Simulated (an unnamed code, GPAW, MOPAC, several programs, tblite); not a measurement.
# HgF₂ (1T monolayer) from semi-empirical methods to plane-wave DFT

A free-standing 1T monolayer of HgF₂, relaxed with r2SCAN in the unnamed code, was computed with several methods. In-plane lattice: a = 3.642 Å, b = 3.642 Å, γ = 120.0°; thickness between the outer nuclei 1.95 Å. Hg has 6 F at 2.32 Å; F has 3 Hg at 2.32 Å. Note: simulated data, non-magnetic, for a generated structure that need not be the stable one.

```
Hg F
1.0
     3.64159    0.00000    0.00000
    -1.82079    3.15371    0.00000
     0.00000    0.00000   28.02739
Hg F
1 2
Direct
  0.00000 0.00000 0.32111
  0.33333 0.66667 0.35593
  0.66667 0.33333 0.28630
```
The sheet repeats along a and b alone.

Gaps and times are for a single point on this cell. Times are rough, from shared hosts (Arm Neoverse V1), and each method has its own mesh and cell size. PM6 (MOPAC), PM7 (MOPAC), GFN1-xTB (tblite), GFN2-xTB (tblite) treat a cluster of cells at its zone centre, which samples few k points: where these miss a band edge, the gap comes out too large for that reason alone. Gaps from k meshes are read at a limited set of points (mesh, symmetry points, PBE's band edges), so each method's own least gap may be somewhat smaller. xTB and the PM methods were fitted mostly to molecules, and can miss a solid's gap by electronvolts. Minimal bases can be far off for gaps. GLLB-SC's gap includes the derivative discontinuity. d marks a direct gap, i an indirect one (no mark: not told apart), a dash a value that wasn't computed or didn't pass its checks.

```csv
method,kind,gap (eV),atoms computed,processor time
PM6 (MOPAC),semi-empirical,9.41,27,-
PM7 (MOPAC),semi-empirical,8.76,27,-
GFN1-xTB (tblite),tight binding,2.36,27,-
GFN2-xTB (tblite),tight binding,3.99,27,-
light PBE (260 eV and a coarse mesh),light plane-wave,1.88 d,3,2.8 s
PBE/single zeta (GPAW),small basis,1.68 d,3,-
PBE,semilocal,1.85 d,3,9.6 s
r2SCAN,semilocal,2.32 d,3,26 s
GLLB-SC (GPAW),model potential,4.04,3,-
```

Against r2SCAN (2.32 eV) and with closed or daggered gaps left aside, the nearest gap at the points sampled is that of GFN1-xTB (tblite) (+0.04 eV) and the farthest that of PM6 (MOPAC) (+7.09 eV). r2SCAN is only a yardstick of convenience: semilocal gaps usually lie below measured ones, which GLLB-SC and hybrids aim to mend.

Spin-orbit coupling is left out; in compounds of Pb, Bi, Tl or Hg it can lower a gap by up to about 1 eV, split its edges or invert the bands.
